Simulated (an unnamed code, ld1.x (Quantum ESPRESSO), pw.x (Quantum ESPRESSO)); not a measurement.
From atom to crystal: PAW potential for Tl (Z = 81)

ld1.x (Quantum ESPRESSO) 7.5 input, shortened:

```
&input
   title='Tl', zed=81., rel=1, dft='PBE', iswitch=3,
   config='[Xe] 4f14 5d10 6s2 6p1 6d-2'
 /
 &inputp
   pseudotype=3, lpaw=.true., tm=.true., lloc=-2, rcloc=2.05,
   nlcc=.true., new_core_ps=.true., rcore=1.45,
   which_augfun='PSQ', rmatch_augfun_nc=.true.
 /
5
6S  1  0   2.00   0.00  1.85  2.10  0.0
6S  1  0   0.00   0.10  1.85  2.10  0.0
6P  2  1   1.00   0.00  2.30  2.75  0.0
6P  2  1   0.00   2.35  2.30  2.75  0.0
6D  3  2  -2.00   0.20  1.70  2.25  0.0
 &test
   configts(1)='6s2 6p1'
 /
```

Atomic tests: cutoffs needed: 8 Ry and 12 Ry (the cutoffs (Ry, on a coarse ladder) from which the occupation-weighted sum of valence levels, in a spherical-Bessel basis at the reference potential, stays within 10 and 1 mRy of its value at 400 Ry); ghost test: ghost state, extra bound levels that the all-electron valence spectrum of the same l lacks: d at -12.4 eV; a true bound ghost makes a file unfit for plane-wave use (spherical-Bessel basis up to 400 Ry, 20 bohr box); largest excitation error: -426 meV (all-electron minus pseudo) for 6s1 6p0, out of 7 test configurations.

Crystal test: bcc Tl in pw.x 7.5, no spin, 12³ k-points, Fermi–Dirac smearing 0.01 Ry, cutoffs 40/320 Ry. The reference is all-electron LAPW (unnamed code) with the same functional, mesh and smearing; V0 and B0 come from Birch–Murnaghan fits to the pressures at five volumes. Errors are pseudo minus all-electron; Δ is the rms difference of the E(V) curves that follow from these fits, minima aligned, over ±6 % about the mean V0. Mesh and smearing are coarse, so the numbers serve the comparison and aren't converged zero-temperature values; the lattice is a test structure that the element need not adopt.

All-electron: a0 = 3.980 Å (V0 = 31.52 Å³/atom), B0 = 25.8 GPa.

**Question.** How far does the potential miss the all-electron equation of state?

**Answer.** mean pressure error (GPa): -22.39. The pressure does not cross zero within the volumes sampled, so no fit is given. This is a poor potential for the solid. The pseudo pressure rises with volume over the whole range, a mechanical instability. Note: ghost state, extra bound levels that the all-electron valence spectrum of the same l lacks: d at -12.4 eV. A true bound ghost makes a file unfit for plane-wave use.

```csv
V (Å³/atom),P all-electron (GPa),P pseudo (GPa)
30.188,1.25,-25.12
30.983,0.46,-23.73
31.777,-0.21,-22.41
32.571,-0.78,-21.18
33.366,-1.26,-20.01
```

**Question.** At the middle volume, how do free energy and pressure move when the wave cutoff is lowered (ecutrho held at 320 Ry)?

**Answer.**

```
cutoff (Ry)  shift of F (meV/atom)  shift of P (GPa)
         18                +5851.5            -13.10
         24                +2363.3            -51.33
         32                  +46.3             -3.06
```

Input at the middle volume:

```
&control
  calculation='scf', prefix='x', pseudo_dir='./', outdir='./tmp', tstress=.true., disk_io='none'
/
&system
  ibrav=0, nat=1, ntyp=1, ecutwfc=40, ecutrho=320, nbnd=8,
  occupations='smearing', smearing='fd', degauss=0.01
/
&electrons
  conv_thr=1e-09, mixing_beta=0.4, electron_maxstep=70
/
ATOMIC_SPECIES
Tl 1.0 Tl.UPF
CELL_PARAMETERS angstrom
  -1.99534333 1.99534333 1.99534333
  1.99534333 -1.99534333 1.99534333
  1.99534333 1.99534333 -1.99534333
ATOMIC_POSITIONS crystal
Tl 0.0000 0.0000 0.0000
K_POINTS automatic
12 12 12 0 0 0
```

```bash
pw.x < Tl.scf.in > Tl.scf.out
```

Lines of the output:

```
Message from routine setup:
     using ibrav=0 with symmetry is DISCOURAGED, use correct ibrav instead
     lattice parameter (alat)  =       6.5310  a.u.
     unit-cell volume          =     214.4418 (a.u.)^3
     number of electrons       =         3.00
     number of Kohn-Sham states=            8
     kinetic-energy cutoff     =      40.0000  Ry
     charge density cutoff     =     320.0000  Ry
     scf convergence threshold =      1.0E-09
     Exchange-correlation= SLA  PW   PBX  PBC
     number of k points=    72  Fermi-Dirac smearing, width (Ry)=  0.0100
     iteration #  1     ecut=    40.00 Ry     beta= 0.40
     total energy              =    -758.99299921 Ry
     estimated scf accuracy    <       1.48543952 Ry
     iteration #  2     ecut=    40.00 Ry     beta= 0.40
     total energy              =    -759.24718315 Ry
     estimated scf accuracy    <       0.00111931 Ry
     iteration #  3     ecut=    40.00 Ry     beta= 0.40
     total energy              =    -759.24783920 Ry
     estimated scf accuracy    <       0.00033560 Ry
     iteration #  4     ecut=    40.00 Ry     beta= 0.40
     total energy              =    -759.24787811 Ry
     estimated scf accuracy    <       0.00005889 Ry
     iteration #  5     ecut=    40.00 Ry     beta= 0.40
     total energy              =    -759.24787182 Ry
     estimated scf accuracy    <       0.00002695 Ry
     iteration #  6     ecut=    40.00 Ry     beta= 0.40
     total energy              =    -759.24787097 Ry
     estimated scf accuracy    <       0.00000458 Ry
     iteration #  7     ecut=    40.00 Ry     beta= 0.40
     total energy              =    -759.24787218 Ry
     estimated scf accuracy    <       0.00000107 Ry
     iteration #  8     ecut=    40.00 Ry     beta= 0.40
     total energy              =    -759.24787216 Ry
     estimated scf accuracy    <       0.00000018 Ry
     iteration #  9     ecut=    40.00 Ry     beta= 0.40
     the Fermi energy is    -0.5032 ev
!    total energy              =    -759.24787219 Ry
     estimated scf accuracy    <          7.9E-10 Ry
     smearing contrib. (-TS)   =      -0.01973646 Ry
     convergence has been achieved in   9 iterations
          total   stress  (Ry/bohr**3)                   (kbar)     P=     -224.14
     Message from routine punch:
     Nothing written, as per user request (disk_io='none')
```

The run at the middle volume (72 k-points, 9 iterations) took about 8.8 s on one core of a shared host (Intel(R) Xeon(R) 6975P-C, 192 threads, 1512 GiB, load 88).
